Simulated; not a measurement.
Level of theory: DFT PBE, scalar-relativistic, plane waves, PAW. Settings: cutoff 420 eV, Γ-centred meshes spaced at most about 0.3 Å⁻¹, and about 0.25 Å⁻¹ or finer for metals (2π included), Gaussian smearing. No spin polarisation.

All energies are static (0 K, no zero-point motion).

Two relaxed structures of AsSe4:

A.

```yaml
crystal:
  lattice:
    - [3.59948, -4.07279, 0.00000]
    - [3.59948, 4.07279, 0.00000]
    - [0.00000, 0.00000, 3.89044]
  atoms:
    - { symbol: As, position: [0.00000, 0.00000, 0.00000] }
    - { symbol: Se, position: [0.74378, 0.74378, 0.50000] }
    - { symbol: Se, position: [0.25622, 0.25622, 0.50000] }
    - { symbol: Se, position: [0.67357, 0.32643, 0.00000] }
    - { symbol: Se, position: [0.32643, 0.67357, 0.00000] }
```

B.

```yaml
crystal:
  lattice:
    - [-4.37061, 4.37061, 1.72027]
    - [4.37061, -4.37061, 1.72027]
    - [4.37061, 4.37061, -1.72027]
  atoms:
    - { symbol: As, position: [0.00000, 0.00000, 0.00000] }
    - { symbol: Se, position: [0.27858, 0.64438, 0.92296] }
    - { symbol: Se, position: [0.72142, 0.35562, 0.07704] }
    - { symbol: Se, position: [0.35562, 0.27858, 0.63419] }
    - { symbol: Se, position: [0.64438, 0.72142, 0.36581] }
```

Question: Which would you expect to be lower, and how large is the difference?

Answer: B is lower, by 90 meV/atom. A has space group Cmmm (No. 65), 22.8 Å³/atom and no gap on its mesh; B has space group I4/m (No. 87), 26.3 Å³/atom and no gap. Counting Se atoms around As (those within 1.25 times the shortest such distance or 1.15 times the sum of covalent radii, 1.27 where that leaves under three; the shortest distance is added where it exceeds 1.18 times the sum of covalent radii), A has As 6 and B has As 8 from 2.9 Å. B holds Se–Se chains (shortest 2.57 Å); in A the shortest Se–Se distance is 2.83 Å, near bonding range too. The lower one is the more open, so pressure narrows the difference. Even the lower one lies +0.28 eV/atom against the reference forms of the elements (uncorrected), so neither is stable at this level. In A, As is surrounded by 6 Se at 2.66–2.68 Å; Se on a site of symmetry 2mm is surrounded by 2 As at 2.68 Å and 4 Se at 2.98 Å; around Se on a site of symmetry m2m lie 1 As at 2.66 Å and 5 Se at 2.83–2.98 Å. In B, As is surrounded by 8 Se at 2.88 Å; Se has 2 Se at 2.57 Å and 2 As at 2.88 Å. Both come from invented guesses.

In Cmmm, I4/m an odd number of electrons in the primitive cell allows no gap without spin; a larger cell or a magnetic state could open one. Cells relaxed within their symmetry can be saddle points.
